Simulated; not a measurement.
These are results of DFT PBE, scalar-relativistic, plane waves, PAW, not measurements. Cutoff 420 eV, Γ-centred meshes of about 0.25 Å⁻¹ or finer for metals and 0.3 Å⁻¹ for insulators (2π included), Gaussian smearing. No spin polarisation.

These are static total energies at zero pressure.

Two forms of Sn2Ge were relaxed alike.

A.

```cif
data_structure
_symmetry_space_group_name_H-M 'P-3m1'
_symmetry_Int_Tables_number 164
_cell_length_a 4.5111
_cell_length_b 4.5111
_cell_length_c 11.0908
_cell_angle_alpha 90.000
_cell_angle_beta 90.000
_cell_angle_gamma 120.000
_cell_volume 195.46
loop_
_atom_site_label
_atom_site_type_symbol
_atom_site_symmetry_multiplicity
_atom_site_Wyckoff_symbol
_atom_site_fract_x
_atom_site_fract_y
_atom_site_fract_z
_atom_site_occupancy
Sn1 Sn 2 c 0.00000 0.00000 0.87117 1
Sn2 Sn 2 d 0.33333 0.66667 0.77332 1
Ge1 Ge 2 d 0.33333 0.66667 0.53000 1
```

B.

```cif
data_structure
_symmetry_space_group_name_H-M 'P-3m1'
_symmetry_Int_Tables_number 164
_cell_length_a 4.4980
_cell_length_b 4.4980
_cell_length_c 11.0583
_cell_angle_alpha 90.000
_cell_angle_beta 90.000
_cell_angle_gamma 120.000
_cell_volume 193.75
loop_
_atom_site_label
_atom_site_type_symbol
_atom_site_symmetry_multiplicity
_atom_site_Wyckoff_symbol
_atom_site_fract_x
_atom_site_fract_y
_atom_site_fract_z
_atom_site_occupancy
Sn1 Sn 2 d 0.33333 0.66667 0.80890 1
Sn2 Sn 2 d 0.33333 0.66667 0.54893 1
Ge1 Ge 2 c 0.00000 0.00000 0.88670 1
```

Problem. Which arrangement of the elements on these sites is preferred, and by what margin?

Solution. B is lower, by 51 meV/atom. The two share one framework of sites and differ in which element sits where. A has Sn and Ge ordered on diamond sites, space group P-3m1 (No. 164), 32.6 Å³/atom and no gap on its mesh; B has Sn and Ge ordered on diamond sites, space group P-3m1 (No. 164), 32.3 Å³/atom and no gap. Counting Ge atoms around Sn (those within 1.25 times the shortest such distance or 1.15 times the sum of covalent radii; a plus sign parts nearer from farther groups; the shortest distance is added where it is long for a bond; a slash parts the counts of unlike sites), A has Sn 1/3+3 from 4.6 Å and B has Sn 3/3+3 from 4.5 Å. Even the lower one lies +0.04 eV/atom against the reference forms of the elements (uncorrected), so neither is stable at this level. In A, Sn on its first site is surrounded by 4 Sn at 2.82–2.86 Å; around Sn on its second site lie 1 Ge at 2.70 Å and 3 Sn at 2.82 Å; Ge is surrounded by 3 Ge at 2.69 Å and 1 Sn at 2.70 Å. In B, Sn on its first site has 3 Ge at 2.74 Å and 1 Sn at 2.87 Å; around Sn on its second site lie 4 Sn at 2.81–2.87 Å; Ge has 1 Ge at 2.51 Å and 3 Sn at 2.74 Å. Both come from trial cells of a structure search.

The zero gap of P-3m1 at 32.6 Å³/atom, P-3m1 at 32.3 Å³/atom may come from the functional, which often closes small gaps. With atoms moved at random, B came back. A had no clear such test and can be a saddle point.

Wall time of the runs, where recorded: PBE cell relaxation (2 runs, 6 atoms), 3.6 min each on one thread; PBE phonon run, 14 min on 3 threads. They ran on Intel Xeon at 2.7 GHz. Launch command of the longest: `dft run input.yaml --threads 3 --pin off --max-ram 7680MiB --backend cpu --events-out ev --progress --plain --runs-dir out`. This isn't a like-for-like benchmark. The hosts were shared, so the times are rough. The program was a development build.
